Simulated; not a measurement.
# Strain and the gap of CaTiO₃ (cubic perovskite)

CaTiO₃ in the cubic perovskite structure, relaxed with r2SCAN. Space group Pm-3m (No. 221), cubic; conventional cell a = 3.852 Å, 11.43 Å³ an atom. Ca has 12 O at 2.72 Å; Ti has 6 O at 1.93 Å; O has 2 Ti at 1.93 Å and 4 Ca at 2.72 Å.

The axes x, y and z are those of this cell:
```yaml
crystal:
  lattice:
    - [3.85202, 0.00000, 0.00000]
    - [0.00000, 3.85202, 0.00000]
    - [0.00000, 0.00000, 3.85202]
  atoms:
    - { symbol: Ca, position: [0.00000, 0.00000, 0.00000] }
    - { symbol: Ti, position: [0.50000, 0.50000, 0.50000] }
    - { symbol: O, position: [0.50000, 0.50000, 0.00000] }
    - { symbol: O, position: [0.50000, 0.00000, 0.50000] }
    - { symbol: O, position: [0.00000, 0.50000, 0.50000] }
```

Unstrained: PBE gives an indirect gap of 1.933 eV, from R to Γ; the least direct gap is 2.376 eV at Γ. The r2SCAN gap is indirect, 2.324 eV (R to Γ), below the direct gap of 2.795 eV at Γ. With HSE06 the valence top lies at R and the conduction bottom at Γ, 3.395 eV higher; the smallest vertical gap, at Γ, is 3.904 eV. Meshes: PBE 6×6×6, r2SCAN 6×6×6, HSE06 4×4×4. Strains are changes of length per length, and xy shears are angles. After each strain the atoms were relaxed again with r2SCAN within the symmetry that the strain leaves, so tilts or polar shifts that break it weren't tested; points keep the names that they have in the unstrained zone. The cell comes from a prototype generator: it can be a known phase or a hypothetical one. Spin polarisation is off.

Changes of the least gap in eV (an overlap counts as a negative gap):
```json
{"strain": "xy shear, engineering strain (angle) -3.0 %", "volume change (%)": "0.0", "space group": "Cmmm", "PBE": "-0.073", "r2SCAN": "-0.072", "HSE06": "-0.076", "energy rise, r2SCAN (meV/atom)": "3.4"}
{"strain": "isotropic -4.0 % on every length", "volume change (%)": "-11.5", "space group": "Pm-3m", "PBE": "+0.195", "r2SCAN": "+0.238", "HSE06": "+0.258", "energy rise, r2SCAN (meV/atom)": "114.6"}
{"strain": "uniaxial -1.0 % along x", "volume change (%)": "-1.0", "space group": "P4/mmm", "PBE": "-0.001", "r2SCAN": "+0.003", "HSE06": "+0.008", "energy rise, r2SCAN (meV/atom)": "1.4"}
{"strain": "epitaxial -1.5 % in the xy plane, free normal strain +0.91 %", "volume change (%)": "-2.1", "space group": "P4/mmm", "PBE": "-0.019", "r2SCAN": "-0.010", "HSE06": "+0.002", "energy rise, r2SCAN (meV/atom)": "7.1"}
```

Xy shear, engineering strain (angle) -3.0 %. HSE06: the gap goes from 3.395 to 3.319 eV (-0.076 eV). Stress change with r2SCAN, compression positive: xx +0.06, yy +0.06, zz +0.06, xy +3.20 GPa.

Isotropic -4.0 % on every length. HSE06: the gap goes from 3.395 to 3.653 eV (+0.258 eV). Stress change with r2SCAN, compression positive: xx +30.95, yy +30.95, zz +30.95 GPa. For HSE06, dE_g/d ln V = -2.1 eV over this step.

Uniaxial -1.0 % along x, other directions held. HSE06: the gap goes from 3.395 to 3.403 eV (+0.008 eV). Stress change with r2SCAN, compression positive: xx +3.93, yy +1.08, zz +1.08 GPa.

Epitaxial -1.5 % in the xy plane, free normal strain +0.91 %. HSE06: the gap goes from 3.395 to 3.397 eV (+0.002 eV). Stress change with r2SCAN, compression positive: xx +6.78, yy +6.78, zz -0.05 GPa.

The meshes of the hybrids are coarse, so their gaps aren't converged to the digits shown.

Wall-clock times with 5 atoms in the input: PBE single point (5 runs), 1.2 to 2.7 s each; r2SCAN single point (5 runs), 3 to 7.3 s each; HSE06 single point (5 runs), 24 to 38 s each. They ran on 2 threads (processor not recorded). Each time covers all that its run computed. The program was a development build.
